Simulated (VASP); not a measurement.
# Co (Cmce) in VASP: a series of runs

One crystal, Co, is run at these levels: PBE; tasks: single point.

Program: VASP 6.6.1. These are calculated values, not measurements. Logs are shortened: lines on timing, memory, paths and dates and some standing lists are left out, and cuts for length are marked.

## Step 1: The crystal as given

It takes space group Cmce (No. 64, orthorhombic). Conventional cell: a = 2.785 Å, b = 8.835 Å, c = 3.686 Å, α = 90.00°, β = 90.00°, γ = 90.00°. Co (site symmetry m) is surrounded by 3 Co at 1.82 to 1.85 Å.

The cell was built by a generator and needn't be a form met in nature.

## Step 2: Single point, PBE, collinear spin, typed start

INCAR

```
SYSTEM = Co
ALGO = Fast
EDIFF = 1E-6
ENCUT = 520
GGA = PE
ISIF = 2
ISMEAR = 0
ISPIN = 2
LASPH = .True.
LCHARG = .False.
LMAXMIX = 4
LORBIT = 11
LREAL = .False.
LWAVE = .False.
MAGMOM = 3 3 3 3
NBANDS = 30
NELM = 150
PREC = Accurate
SIGMA = 0.1
```

KPOINTS

```
k-points
0
Gamma
  6 6 6
  0 0 0
```

POSCAR

```
Co
1.0
    1.3926417893     -4.4177458573      0.0000000000
    1.3926417893      4.4177458573      0.0000000000
    0.0000000000      0.0000000000      3.6856622581
Co
4
Direct
    0.0980000000      0.9020000000      0.9100000000
    0.5980000000      0.4020000000      0.5900000000
    0.9020000000      0.0980000000      0.0900000000
    0.4020000000      0.5980000000      0.4100000000
```

Potentials or basis: VASP PAW PBE potentials, release 64 (Co).

Command:

```console
$ cat potpaw_PBE.64/Co/POTCAR > POTCAR
$ mpirun -np 1 vasp_std > vasp.out
```

OUTCAR:

```text
SYSTEM = Co
   EDIFF = 1E-6
   ENCUT = 520
   GGA = PE
   ISIF = 2
   ISMEAR = 0
   ISPIN = 2
   LASPH = .True.
   LORBIT = 11
   LREAL = .False.
   NELM = 150
   PREC = Accurate

 ion  position               nearest neighbor table
   1  0.098  0.902  0.910-   2 1.82   2 1.82   3 1.85   2 2.87   2 2.87   4 2.89   4 2.89   4 2.89
                             4 2.89   3 3.10   3 3.10
   2  0.598  0.402  0.590-   1 1.82   1 1.82   4 1.85   1 2.87   1 2.87   3 2.89   3 2.89   3 2.89
                             3 2.89   4 3.10   4 3.10
   3  0.902  0.098  0.090-   4 1.82   4 1.82   1 1.85   4 2.87   4 2.87   2 2.89   2 2.89   2 2.89
                             2 2.89   1 3.10   1 3.10
   4  0.402  0.598  0.410-   3 1.82   3 1.82   2 1.85   3 2.87   3 2.87   1 2.89   1 2.89   1 2.89
                             1 2.89   2 3.10   2 3.10

  LATTYP: Found a base centered orthorhombic cell.
 ALAT       =     2.7852835786
 B/A-ratio  =     3.1722054381
 C/A-ratio  =     1.3232628399

  Lattice vectors:

 A1 = (   1.3926417893,  -4.4177458573,   0.0000000000)
 A2 = (   1.3926417893,   4.4177458573,   0.0000000000)
 A3 = (   0.0000000000,   0.0000000000,   3.6856622581)

Analysis of symmetry for initial positions (statically):
=====================================================================
 Subroutine PRICEL returns:
 Original cell was already a primitive cell.

 Routine SETGRP: Setting up the symmetry group for a
 base centered orthorhombic supercell.

 Subroutine GETGRP returns: Found  8 space group operations
 (whereof  4 operations were pure point group operations)
 out of a pool of  8 trial point group operations.

The static configuration has the point symmetry C_2h.
 The point group associated with its full space group is D_2h.

Analysis of symmetry for dynamics (positions and initial velocities):
=====================================================================
 Subroutine PRICEL returns:
 Original cell was already a primitive cell.

 Routine SETGRP: Setting up the symmetry group for a
 base centered orthorhombic supercell.

 Subroutine GETGRP returns: Found  8 space group operations
 (whereof  4 operations were pure point group operations)
 out of a pool of  8 trial point group operations.

The dynamic configuration has the point symmetry C_2h.
 The point group associated with its full space group is D_2h.

Analysis of structural, dynamic, and magnetic symmetry:
=====================================================================
 Subroutine PRICEL returns:
 Original cell was already a primitive cell.

 Routine SETGRP: Setting up the symmetry group for a
 base centered orthorhombic supercell.

 Subroutine GETGRP returns: Found  8 space group operations
 (whereof  4 operations were pure point group operations)
 out of a pool of  8 trial point group operations.

The overall configuration has the point symmetry C_2h.
 The point group associated with its full space group is D_2h.

 Subroutine INISYM returns: Found  8 space group operations
 (whereof  4 operations are pure point group operations),
 and found     1 'primitive' translations

----------------------------------------------------------------------------------------

                                     Primitive cell

  volume of cell :      45.3509

  direct lattice vectors                    reciprocal lattice vectors
     1.392641789 -4.417745857  0.000000000     0.359029870 -0.113179892  0.000000000
     1.392641789  4.417745857  0.000000000     0.359029870  0.113179892  0.000000000
     0.000000000  0.000000000  3.685662258     0.000000000  0.000000000  0.271321659

  length of vectors
     4.632054578  4.632054578  3.685662258     0.376446723  0.376446723  0.271321659

  position of ions in fractional coordinates (direct lattice)
     0.098000000  0.902000000  0.910000000
     0.598000000  0.402000000  0.590000000
     0.902000000  0.098000000  0.090000000
     0.402000000  0.598000000  0.410000000

  ion indices of the primitive-cell ions
   primitive index   ion index
                 1           1
                 2           2
                 3           3
                 4           4

----------------------------------------------------------------------------------------

 KPOINTS: k-points

[... 22 lines left out ...]
 Following reciprocal coordinates:
            Coordinates               Weight
  0.000000  0.000000  0.000000      1.000000
  0.166667 -0.000000  0.000000      4.000000
  0.333333 -0.000000  0.000000      4.000000
  0.500000  0.000000  0.000000      2.000000
  0.166667  0.166667  0.000000      2.000000
  0.333333  0.166667  0.000000      4.000000
[... 16 lines left out ...]
  0.333333  0.333333  0.166667      4.000000
  0.500000  0.333333  0.166667      8.000000
 [... further k-points ...]
   k-points           NKPTS =     52   k-points in BZ     NKDIM =     52   number of bands    NBANDS=     30
   number of dos      NEDOS =    301   number of ions     NIONS =      4
   total plane-waves  NPLWV =  36288
   dimension x,y,z NGX =    36 NGY =   36 NGZ =   28
   dimension x,y,z NGXF=    72 NGYF=   72 NGZF=   56
   ions per type =               4
   NGX,Y,Z   is equivalent  to a cutoff of  12.92, 12.92, 12.63 a.u.
   NGXF,Y,Z  is equivalent  to a cutoff of  25.84, 25.84, 25.26 a.u.
 SYSTEM =  Co
   PREC   = accura    normal or accurate (medium, high low for compatibility)
   ISTART =      0    job   : 0-new  1-cont  2-samecut
   ICHARG =      2    charge: 1-file 2-atom 10-const
   ISPIN  =      2    spin polarized calculation?
   LNONCOLLINEAR =      F non collinear calculations
   LSORBIT =      F    spin-orbit coupling
   LASPH  =      T    aspherical Exc in radial PAW
   ENCUT  =  520.0 eV  38.22 Ry    6.18 a.u.   8.61  8.61  6.85*2*pi/ulx,y,z
   NELM   =    150;   NELMIN=  2; NELMDL= -5     # of ELM steps
   EDIFF  = 0.1E-05   stopping-criterion for ELM
   LREAL  =      F    real-space projection
   EDIFFG = 0.1E-04   stopping-criterion for IOM
   NSW    =      0    number of steps for IOM
   IBRION =     -1    ionic relax: 0-MD 1-quasi-New 2-CG
   NFREE  =      0    steps in history (QN), initial steepest desc. (CG)
   ISIF   =      2    stress and relaxation
   ISYM   =      2    0-nonsym 1-usesym 2-fastsym
   POTIM  = 0.5000    time-step for ionic-motion
   TEBEG  =    0.0;   TEEND  =   0.0 temperature during run
   PSTRESS=    0.0 pullay stress
   NELECT =      36.0000    total number of electrons
   NUPDOWN=      -1.0000    fix difference up-down
   EMIN   =  10.00;   EMAX   =-10.00  energy-range for DOS
   EFERMI =   0.00;   METHOD = LEGACY
   ISMEAR =     0;   SIGMA  =   0.10  broadening in eV -4-tet -1-fermi 0-gaus
   EFERMI_NEDOS =   21; number of points for ismear=-14 and -15
   IALGO  =     68    algorithm
   IMIX   =      4    mixing-type and parameters
     AMIX     =   0.40;   BMIX     =  1.00
     AMIX_MAG =   1.60;   BMIX_MAG =  1.00
  volume/ion in A,a.u.               =      11.34        76.51
  Fermi-wavevector in a.u.,A,eV,Ry     =   1.515818  2.864481 31.262170  2.297705
  Thomas-Fermi vector in A             =   2.625291
   LORBIT       =     11    0 simple, 1 ext, 2 COOP (PROOUT), +10 PAW based schemes
   GGA     = PE    functional components
   LHFCALC =     F    Hartree Fock is set to
   AEXX    =    0.0000 exact exchange contribution
   IVDW    =     0    specifies the selected vdW correction
   LEPSILON=     F    determine dielectric tensor
   LRPA    =     F    only Hartree local field effects (RPA)
 spin polarized calculation
 RMM-DIIS sequential band-by-band and
 Gauss-broadening in eV      SIGMA  =   0.10
  energy-cutoff  :      520.00
  volume of cell :       45.35
 maximum number of plane-waves:      1240
 NGX is ok and might be reduce to    36
   NGX = 17   NGY = 17   NGZ = 13

 number of electron      36.0000000 magnetization      12.0000000

 number of electron      35.9999997 magnetization       3.6900773

 Free energy of the ion-electron system (eV)
  ---------------------------------------------------
  ext. energy  EPLUGINS =         0.00000000
  ---------------------------------------------------
  free energy    TOTEN  =       -18.03232011 eV

  energy without entropy =      -18.00513952  energy(sigma->0) =      -18.01872982

 E-fermi :  10.1449     XC(G=0): -12.7974

 val. band max:       10.1392262770   @ k =   0.0000   0.0000   0.5000
 cond. band min:      10.1450169160   @ k =   0.3333   0.1667   0.1667
 fundamental gap:      0.0057906389
 Fermi energy:        10.1448802760

 spin component 1

 k-point     1 :       0.0000    0.0000    0.0000
  band No.  band energies     occupation
      1       1.3008      1.00000
      2       3.3231      1.00000
      3       3.9272      1.00000
      4       4.4078      1.00000
      5       4.6494      1.00000
      6       4.7503      1.00000
[... 781 lines left out ...]
     29      24.0471      0.00000
     30      25.2983      0.00000

 [... further k-points ...]

 spin component 2

 k-point     1 :       0.0000    0.0000    0.0000
  band No.  band energies     occupation
      1       1.4129      1.00000
      2       4.0127      1.00000
      3       4.6264      1.00000
      4       5.2570      1.00000
      5       5.3792      1.00000
      6       5.4374      1.00000
[... 781 lines left out ...]
     29      24.2880      0.00000
     30      25.6047      0.00000

 [... further k-points ...]
[... 5 lines left out ...]
  --------------------------------------------------------------------------------------
  -------------------------------------------------------------------------------------
  Total       31.2298888     17.1965616     24.0534230      0.0000000     -0.0000000      0.0000000
  in kB     1103.3043688    607.5283098    849.7707704      0.0000000     -0.0000000      0.0000000
  external PRESSURE =     853.5344830 kB  Pullay stress =       0.0000000 kB

 VOLUME and BASIS-vectors are now :
 -----------------------------------------------------------------------------
  energy-cutoff  :      520.00
  volume of cell :       45.35
      direct lattice vectors                 reciprocal lattice vectors
     1.392641789 -4.417745857  0.000000000     0.359029870 -0.113179892  0.000000000
     1.392641789  4.417745857  0.000000000     0.359029870  0.113179892  0.000000000
     0.000000000  0.000000000  3.685662258     0.000000000  0.000000000  0.271321659

 POSITION                                       TOTAL-FORCE (eV/Angst)
 -----------------------------------------------------------------------------------
      1.39264      3.55187      3.35395         0.000000     -6.846977      7.927241
      1.39264     -0.86588      2.17454         0.000000     -6.846977     -7.927241
      1.39264     -3.55187      0.33171         0.000000      6.846977     -7.927241
      1.39264      0.86588      1.51112         0.000000      6.846977      7.927241
 -----------------------------------------------------------------------------------
    total drift:                               -0.000000     -0.000000      0.000000

  FREE ENERGIE OF THE ION-ELECTRON SYSTEM (eV)
  ---------------------------------------------------
  free  energy   TOTEN  =       -18.0323201142 eV

  energy  without entropy=      -18.0051395224  energy(sigma->0) =      -18.01872982

 total charge

# of ion       s       p       d       tot
------------------------------------------
    1        0.641   0.619   7.677   8.937
    2        0.641   0.619   7.677   8.937
    3        0.641   0.619   7.677   8.937
    4        0.641   0.619   7.677   8.937
--------------------------------------------------
tot          2.564   2.475  30.709  35.748

 magnetization (x)

# of ion       s       p       d       tot
------------------------------------------
    1       -0.004   0.001   0.889   0.885
    2       -0.004   0.001   0.889   0.885
    3       -0.004   0.001   0.889   0.885
    4       -0.004   0.001   0.889   0.885
--------------------------------------------------
tot         -0.018   0.005   3.554   3.542
```

Wall time 80 s (1 thread of Intel Xeon 6975P-C (Granite Rapids), shared host); peak memory 0.27 GiB.

What came out:

- Free energy: -18.0323 eV
- Pressure: 85.4 GPa
- Largest force: 10.475 eV/Å
- Band gap on the k mesh: none (metal or under the smearing width)
- Net moment: 3.69 μB per cell
- Site moments: Co +0.89 μB
- Valence electrons inside the program's atomic spheres: Co 8.94

Forces on the atoms (eV/Å):
```
Co   0.000 -6.847  7.927
Co   0.000 -6.847 -7.927
Co   0.000  6.847 -7.927
Co   0.000  6.847  7.927
```

Stress tensor (GPa, compression positive):
```
110.33   0.00   0.00
  0.00  60.75   0.00
  0.00   0.00  84.98
```

Caveat: the k mesh is coarse (spacing up to 0.39 Å⁻¹), so the values aren't converged; the pressure on the cell as given is tens of GPa; forces of over 1 eV/Å show positions far from the minimum, so gaps and moduli don't describe the material at rest.

## Step 3: Single point, PBE, collinear spin, typed start

This run uses another cell than the first one, of 11.63 Å³/atom, 1.025 times its volume.

INCAR

```
SYSTEM = Co
ALGO = Normal
EDIFF = 1E-6
ENCUT = 520
GGA = PE
ISIF = 2
ISMEAR = 0
ISPIN = 2
LASPH = .TRUE.
LCHARG = .FALSE.
LMAXMIX = 4
LORBIT = 11
LREAL = .FALSE.
LWAVE = .FALSE.
MAGMOM = 0.88 0.88 0.88 0.88
NBANDS = 30
NELM = 150
PREC = Accurate
SIGMA = 0.1
```

KPOINTS

```
k-points
0
G
  6 6 6
  0 0 0
```

POSCAR

```
Co
1.0
    1.2704595568     -4.4048589369      0.0000000000
    1.2704595568      4.4048589369      0.0000000000
    0.0000000000      0.0000000000      4.1552358066
Co
4
Direct
    0.1344084782      0.8655915218      0.9999998828
    0.6344084782      0.3655915218      0.5000001172
    0.8655915218      0.1344084782      0.0000001172
    0.3655915218      0.6344084782      0.4999998828
```

Potentials or basis: VASP PAW PBE potentials, release 64 (Co).

Command:

```console
$ cat potpaw_PBE.64/Co/POTCAR > POTCAR
$ mpirun -np 1 vasp_std > vasp.out
```

It took 73 s on 1 thread of Intel Xeon 6975P-C (Granite Rapids), shared host; peak memory 0.28 GiB.

Results (log left out):

| Item | Value |
| --- | --- |
| Free energy | -26.8852 eV |
| Pressure | -0.7 GPa |
| Band gap on the k mesh | none (metal or under the smearing width) |
| Net moment | 6.90 μB per cell |
| Site moments | Co +1.74 μB |
| Valence electrons inside the program's atomic spheres | Co 8.22 |

Forces on the atoms (eV/Å):
```
Co   0.000 -0.003  0.000
Co   0.000 -0.003  0.000
Co   0.000  0.003  0.000
Co   0.000  0.003  0.000
```

Stress tensor (GPa, compression positive):
```
-0.71  0.00  0.00
 0.00 -0.96  0.00
 0.00  0.00 -0.49
```

Levels at points of the mesh, in eV from the Fermi level:
Spin up:
| k point | band 19 | band 20 | band 21 | band 22 | band 23 | band 24 | band 25 | band 26 |
| --- | --- | --- | --- | --- | --- | --- | --- | --- |
| (0.00, 0.00, 0.00) | -1.05 | -0.62 | -0.54 | -0.38 | -0.37 | 4.34 | 5.54 | 7.05 |
| (0.50, 0.00, 0.00) | -0.76 | -0.76 | 1.04 | 1.04 | 4.08 | 4.08 | 9.05 | 9.05 |
| (0.50, 0.50, 0.00) | -0.89 | -0.66 | -0.65 | -0.50 | 2.67 | 3.67 | 5.84 | 6.14 |
| (0.00, 0.00, 0.50) | -1.71 | -1.71 | -1.33 | -1.33 | 2.97 | 2.97 | 4.95 | 4.95 |
| (0.50, 0.00, 0.50) | -0.67 | -0.67 | 1.04 | 1.04 | 2.95 | 2.95 | 4.99 | 4.99 |
| (0.50, 0.50, 0.50) | -1.21 | -1.21 | -1.17 | -1.17 | -0.77 | -0.77 | 12.67 | 12.67 |
Spin down:
```csv
k point,band 12,band 13,band 14,band 15,band 16,band 17,band 18,band 19
"(0.00, 0.00, 0.00)",-0.50,-0.42,-0.34,0.01,0.20,0.26,0.35,0.70
"(0.50, 0.00, 0.00)",-0.93,-0.59,-0.59,-0.04,-0.04,0.54,0.54,1.05
"(0.50, 0.50, 0.00)",-0.85,-0.54,-0.49,-0.30,0.04,0.58,0.86,1.03
"(0.00, 0.00, 0.50)",-0.71,-0.42,-0.42,0.00,0.00,0.01,0.01,0.52
"(0.50, 0.00, 0.50)",-0.42,0.07,0.07,0.68,0.68,1.17,1.17,1.21
"(0.50, 0.50, 0.50)",-0.87,-0.85,-0.85,-0.24,-0.24,0.19,0.19,0.70
```

Caveat: the k mesh is coarse (spacing up to 0.43 Å⁻¹), so the values aren't converged.

(Continued in part 2 of 2.)
